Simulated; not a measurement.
# V started in the widest void in zincblende SiC, 65 atoms, charge +2

Level of theory: DFT, PBEsol, PAW, plane waves.

Command:

```sh
dft run in.yaml --threads 7 --pin off --max-ram 13300MiB --runs-dir r --events-out ev --progress --plain
```

The input less its lattice and atoms (starting moments on atoms near the defect: 1 μB in all):

```yaml
crystal:
  symmetry: { detect: false }
kpoints:
  mp_grid: { grid: [1, 1, 1], shift: [0.25, 0.25, 0.25] }
hamiltonian:
  xc: pbesol
total_charge: 2
magnetization:
  spin_polarized: true
scf:
  occupations: { method: fermi_dirac, width: 0.01 }
relax:
  f_tol: 0.03
  max_steps: 80
  escape_saddle: false
  adjacent_minimum: "off"
output:
  forces: true
  eigenvalues: true
  populations: true
  charged_corrections: { epsilon: 9.7 }
```

Start:

```xyz
65
Lattice="8.7137 0.0000 0.0000 0.0000 8.7137 0.0000 0.0000 0.0000 8.7137" Properties=species:S:1:pos:R:3 pbc="T T T"
Si    8.6971    8.6917    0.0126
Si    0.0186    8.6990    4.3563
Si    0.0303    4.3560    0.0147
Si    8.6952    4.3301    4.3631
Si    4.3751    0.0074    8.7089
Si    4.3556    0.0242    4.3474
Si    4.3559    4.3486    0.0392
Si    4.3966    4.3702    4.3686
Si    2.1705    2.1657    0.0398
Si    2.2126    2.1554    4.3478
Si    2.1707    6.5002    8.7102
Si    2.1567    6.5577    4.4189
Si    6.5250    2.1512    8.6979
Si    6.5251    2.2045    4.3429
Si    6.5588    6.5785    0.0103
Si    6.5453    6.5127    4.3375
Si    2.1914    8.7087    2.1932
Si    2.1716    8.7025    6.5366
Si    2.1664    4.3685    2.1588
Si    2.1392    4.3744    6.5285
Si    6.5254    8.7127    2.1804
Si    6.5194    8.7126    6.5248
Si    6.5428    4.3614    2.1805
Si    6.5215    4.3399    6.5224
Si    0.0162    2.1969    2.1594
Si    0.0147    2.1569    6.5608
Si    8.7023    6.5567    2.2014
Si    8.6722    6.5258    6.5152
Si    4.3435    2.1594    2.1777
Si    4.3472    2.1555    6.4754
Si    4.3920    6.5610    2.1488
Si    4.4012    6.5162    6.5622
C     1.0901    1.0835    1.0541
C     1.0485    1.1061    5.4628
C     1.1011    5.4580    1.0859
C     1.0617    5.4177    5.4517
C     5.4185    1.0841    1.1039
C     5.4395    1.0986    5.4376
C     5.4329    5.4308    1.0915
C     5.4673    5.4320    5.4565
C     3.2545    3.2394    1.0856
C     3.2708    3.3094    5.4170
C     3.2815    7.6451    1.1099
C     3.2854    7.6197    5.4209
C     7.6494    3.2601    1.0797
C     7.6590    3.3085    5.4907
C     7.6482    7.6230    1.0808
C     7.6225    7.6325    5.4603
C     3.2697    1.0917    3.2670
C     3.2694    1.0914    7.6475
C     3.2629    5.4515    3.2547
C     3.2954    5.4298    7.6049
C     7.6520    1.1234    3.2550
C     7.6156    1.0944    7.6330
C     7.6387    5.4314    3.2683
C     7.6572    5.4122    7.6164
C     1.0988    3.2811    3.2541
C     1.1093    3.2399    7.6157
C     1.1151    7.6345    3.2589
C     1.1003    7.6435    7.6007
C     5.4584    3.2956    3.3042
C     5.4546    3.2712    7.5897
C     5.4478    7.6270    3.2227
C     5.4313    7.6235    7.6047
V     4.3436    4.3563    6.5580
```

Steps:

| step | energy less the first (eV) | largest force component (eV/Å) |
| --- | --- | --- |
| start | 0.000 | 6.180 |
| 1 | -3.195 | 2.845 |
| 2 | -4.170 | 0.810 |
| 3 | -4.175 | 0.757 |
| 4 | -4.269 | 0.320 |
| 5 | -4.278 | 0.189 |
| 6 | -4.282 | 0.043 |
| 7 | -4.283 | 0.012 |

A structure on the way, about -4.17 eV from the start:

```xyz
65
Lattice="8.7137 0.0000 0.0000 0.0000 8.7137 0.0000 0.0000 0.0000 8.7137" Properties=species:S:1:pos:R:3 pbc="T T T"
Si    0.0041    8.7136    0.0137
Si    0.0069    0.0044    4.3472
Si    8.7052    4.3589    0.0283
Si    8.7021    4.3534    4.3336
Si    4.3601    8.7051    0.0297
Si    4.3582    8.7008    4.3327
Si    4.3670    4.3546    0.1209
Si    4.4182    4.4123    4.1279
Si    2.1693    2.1645    0.0067
Si    2.1412    2.1408    4.3115
Si    2.1508    6.5853    0.0405
Si    2.1720    6.5391    4.3459
Si    6.5885    2.1496    0.0358
Si    6.5449    2.1688    4.3416
Si    6.5484    6.5426    0.0080
Si    6.5811    6.5710    4.3187
Si    2.1719    0.0034    2.1827
Si    2.1570    8.7039    6.5344
Si    2.1592    4.3570    2.1686
Si    1.9408    4.4279    6.6110
Si    6.5510    0.0011    2.1781
Si    6.5674    8.6977    6.5360
Si    6.5667    4.3578    2.1628
Si    6.6641    4.3721    6.5362
Si    0.0053    2.1708    2.1806
Si    8.7064    2.1547    6.5326
Si    0.0063    6.5491    2.1764
Si    8.7010    6.5633    6.5369
Si    4.3603    2.1539    2.1660
Si    4.4280    1.9499    6.6030
Si    4.3592    6.5634    2.1628
Si    4.3842    6.6622    6.5289
C     1.0925    1.0896    1.0976
C     1.0945    1.0913    5.4498
C     1.0891    5.4506    1.0899
C     1.0458    5.4735    5.4217
C     5.4551    1.0846    1.0895
C     5.4772    1.0449    5.4209
C     5.4631    5.4616    1.1058
C     5.4963    5.4872    5.3920
C     3.2596    3.2539    1.1035
C     3.2705    3.2477    5.4056
C     3.2710    7.6414    1.1020
C     3.2591    7.6330    5.4383
C     7.6414    3.2682    1.1001
C     7.6344    3.2549    5.4366
C     7.6312    7.6280    1.0938
C     7.6380    7.6346    5.4415
C     3.2792    1.0878    3.2693
C     3.2482    1.0471    7.6516
C     3.2493    5.4760    3.2245
C     3.1992    5.4789    7.6724
C     7.6341    1.0890    3.2672
C     7.6316    1.0788    7.6246
C     7.6330    5.4473    3.2545
C     7.6500    5.4629    7.6429
C     1.0899    3.2753    3.2677
C     1.0463    3.2405    7.6538
C     1.0936    7.6312    3.2698
C     1.0832    7.6283    7.6262
C     5.4809    3.2444    3.2235
C     5.4927    3.2071    7.6658
C     5.4507    7.6268    3.2566
C     5.4645    7.6475    7.6449
V     4.3147    4.3289    6.5017
```

End:

```
Si C V
1.0
     8.71371    0.00000    0.00000
     0.00000    8.71371    0.00000
     0.00000    0.00000    8.71371
Si C V
32 32 1
Direct
  0.00003 0.99966 0.00089
  0.00062 0.00021 0.49888
  0.99940 0.50016 0.00303
  0.99922 0.49974 0.49688
  0.50058 0.99900 0.00304
  0.50013 0.99886 0.49687
  0.49986 0.49945 0.01760
  0.50725 0.50684 0.47553
  0.24917 0.24877 0.00007
  0.24617 0.24576 0.49566
  0.24812 0.75403 0.00395
  0.24916 0.75019 0.49865
  0.75445 0.24770 0.00396
  0.75057 0.24879 0.49866
  0.75076 0.75037 0.00024
  0.75446 0.75405 0.49762
  0.24939 0.00024 0.25013
  0.24737 0.99884 0.74962
  0.24738 0.49973 0.24873
  0.22604 0.50685 0.75675
  0.75138 0.99965 0.24954
  0.75355 0.99901 0.75008
  0.75355 0.50018 0.24892
  0.76809 0.49944 0.74934
  0.00063 0.24899 0.25011
  0.99922 0.24698 0.74964
  0.00003 0.75100 0.24956
  0.99939 0.75314 0.75006
  0.50014 0.24699 0.24875
  0.50724 0.22562 0.75673
  0.50058 0.75316 0.24890
  0.49986 0.76770 0.74935
  0.12534 0.12495 0.12523
  0.12549 0.12509 0.62537
  0.12494 0.62549 0.12507
  0.12055 0.62766 0.62244
  0.62589 0.12455 0.12506
  0.62805 0.12016 0.62245
  0.62736 0.62695 0.12746
  0.63054 0.63014 0.62154
  0.37287 0.37248 0.12727
  0.37269 0.37225 0.62215
  0.37543 0.87655 0.12645
  0.37288 0.87739 0.62235
  0.87694 0.37502 0.12643
  0.87775 0.37249 0.62237
  0.87535 0.87497 0.12485
  0.87693 0.87652 0.62493
  0.37588 0.12511 0.37500
  0.37296 0.12015 0.87755
  0.37296 0.62766 0.37004
  0.37211 0.63015 0.88001
  0.87573 0.12495 0.37483
  0.87555 0.12456 0.87540
  0.87554 0.62550 0.37447
  0.87796 0.62694 0.87682
  0.12549 0.37547 0.37498
  0.12055 0.37256 0.87755
  0.12534 0.87534 0.37484
  0.12494 0.87516 0.87539
  0.62806 0.37257 0.37005
  0.63055 0.37166 0.88002
  0.62589 0.87516 0.37446
  0.62736 0.87757 0.87683
  0.49459 0.49419 0.74413
```

The calculation finished and met its thresholds.

Time: 66 s of wall time on 7 threads of a Neoverse-V2 processor, on a host shared with other runs; peak host memory 1.8 GiB.

Q: How much energy did the relaxation gain, and which atom moved most?

A: 4.28 eV in 7 steps, from a start with small random displacements (neighbours that lie too close to an added atom are first pushed off); atom 30 (Si) moved 0.24 Å, the median atom 0.04 Å (drift of the whole cell removed).

The moment started at 1 μB and ended at 3.0 μB; no other spin state is shown. The one k point has no symmetry partners, which can distort the end along one axis.
